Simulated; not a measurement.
**Two states of EuP**

```
CELL_PARAMETERS angstrom
5.61856 2.80928 2.80928
2.80928 5.61856 2.80928
2.80928 2.80928 5.61856
ATOMIC_POSITIONS crystal
Eu 0.00000 0.00000 0.00000
Eu 0.50000 0.50000 0.50000
P 0.25000 0.25000 0.25000
P 0.75000 0.75000 0.75000
```

Single point with PBE. Cutoff 420 eV, PAW datasets, 6×6×6 Γ-centred k mesh, fermi-dirac filling (width 0.1 eV).

State A: Eu1 up, Eu2 up (collinear spin). State B: Eu1 up, Eu2 down (collinear spin).

Question: Compare the two self-consistent states.

Answer: State B is lower by 5.1 meV an atom at zero smearing; in free energy at this smearing B lies -3.5 meV an atom from A. So small a gap isn't resolved on this mesh where a state is a metal.

```tsv
state	free energy (meV/atom)	largest moment in a small sphere (μB)	net moment (μB/cell)	gap on mesh (eV)	pressure (GPa)	largest force (eV/Å)
A	3.5	6.30	12.47	metal	9.5	0.00
B	0.0	6.35	0.00	metal	9.5	0.00
```

Origin: a known structure type with other elements, at an estimated volume, so it need not be a known compound. Caveats: the k mesh is coarse if the cell is a metal; f shells without a U or exact exchange are poorly placed.

Cost: of two timed runs behind this (inputs of 4 atoms), the shorter took 51 s of wall time and the longer 64 s, on one thread (processor not recorded). The program was a development build.
